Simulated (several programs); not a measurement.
## What each method gives for SiSnClCl (chair-type functionalised monolayer)

SiSnClCl as a chair-type functionalised monolayer, relaxed with r2SCAN in the unnamed code, was computed with several methods. The sheet's in-plane cell has a = 4.346 Å, b = 4.346 Å (γ = 120.0°), and its outermost atoms lie 5.16 Å apart along the normal. Si has 1 Cl at 2.08 Å and 3 Sn at 2.62 Å; Sn has 1 Cl at 2.34 Å and 3 Si at 2.62 Å; Cl has 1 Si at 2.08 Å; Cl has 1 Sn at 2.34 Å. Values at 0 K without nuclear motion; spin polarisation is off, and the phase may be a hypothetical one.

```yaml
crystal:
  lattice:
    - [4.34570, 0.00000, 0.00000]
    - [-2.17285, 3.76348, 0.00000]
    - [0.00000, 0.00000, 34.10027]
  atoms:
    - { symbol: Si, position: [0.33333, 0.66667, 0.30391] }
    - { symbol: Sn, position: [0.66667, 0.33333, 0.28214] }
    - { symbol: Cl, position: [0.33333, 0.66667, 0.36495] }
    - { symbol: Cl, position: [0.66667, 0.33333, 0.21365] }
```
The sheet repeats along a and b alone.

Gaps and times are for a single point on this cell. Times are rough, from shared hosts (Arm Neoverse V1; Arm Neoverse V2), and each method has its own mesh and cell size. A dagger marks a closed or tiny gap in a crystal that DFT finds insulating: a failure of the method or a wrong SCF state. PM6 (MOPAC), PM7 (MOPAC), GFN1-xTB (tblite), GFN2-xTB (tblite) treat a cluster of cells at its zone centre, which samples few k points: where these miss a band edge, the gap comes out too large for that reason alone. Gaps from k meshes are read at a limited set of points (mesh, symmetry points, PBE's band edges), so each method's own least gap may be somewhat smaller. xTB and the PM methods were fitted mostly to molecules, and can miss a solid's gap by electronvolts. Minimal bases can be far off for gaps. Times of the plane-wave rungs are withheld (a dash), since they come from other jobs, hosts and meshes; the meshes of hybrids and Hartree-Fock don't converge their gaps to the digits shown. GLLB-SC's gap includes the derivative discontinuity. d marks a direct gap, i an indirect one (no mark: not told apart), a dash a value that wasn't computed or didn't pass its checks.

```json
{"method": "GFN1-xTB (tblite)", "kind": "tight binding", "gap (eV)": "0.22†", "atoms computed": "cluster", "processor time": "–"}
{"method": "GFN2-xTB (tblite)", "kind": "tight binding", "gap (eV)": "0.00†", "atoms computed": "cluster", "processor time": "–"}
{"method": "PM7 (MOPAC)", "kind": "semi-empirical", "gap (eV)": "7.48", "atoms computed": "cluster", "processor time": "–"}
{"method": "light PBE (260 eV, its own mesh)", "kind": "light plane-wave", "gap (eV)": "0.69 d", "atoms computed": "4", "processor time": "6.4 s"}
{"method": "PBE/single zeta (GPAW)", "kind": "small basis", "gap (eV)": "0.34 d", "atoms computed": "4", "processor time": "–"}
{"method": "PM6 (MOPAC)", "kind": "semi-empirical", "gap (eV)": "4.14", "atoms computed": "cluster", "processor time": "–"}
{"method": "LDA", "kind": "semilocal", "gap (eV)": "0.56 d", "atoms computed": "4", "processor time": "–"}
{"method": "PBE", "kind": "semilocal", "gap (eV)": "0.71 d", "atoms computed": "4", "processor time": "–"}
{"method": "r2SCAN", "kind": "semilocal", "gap (eV)": "0.96 d", "atoms computed": "4", "processor time": "–"}
{"method": "GLLB-SC (GPAW)", "kind": "model potential", "gap (eV)": "1.54", "atoms computed": "4", "processor time": "–"}
{"method": "PBE+SOC", "kind": "semilocal", "gap (eV)": "0.63 d", "atoms computed": "4", "processor time": "–"}
{"method": "PBE0", "kind": "hybrid", "gap (eV)": "2.03 d", "atoms computed": "4", "processor time": "–"}
{"method": "HSE06", "kind": "hybrid", "gap (eV)": "1.40 d", "atoms computed": "4", "processor time": "–"}
{"method": "LC-ωPBE", "kind": "hybrid", "gap (eV)": "5.80 d", "atoms computed": "4", "processor time": "–"}
{"method": "Hartree-Fock", "kind": "exact exchange", "gap (eV)": "6.78 d", "atoms computed": "4", "processor time": "–"}
{"method": "HSE06+SOC", "kind": "hybrid", "gap (eV)": "1.30 d", "atoms computed": "4", "processor time": "–"}
```

Against HSE06 (1.40 eV) and with closed or daggered gaps left aside, the nearest gap at the points sampled is that of HSE06+SOC (-0.10 eV) and the farthest that of PM7 (MOPAC) (+6.08 eV). HSE06 is only a yardstick of convenience, and nearness to it can be luck.

Only the rows marked +SOC include spin-orbit coupling.
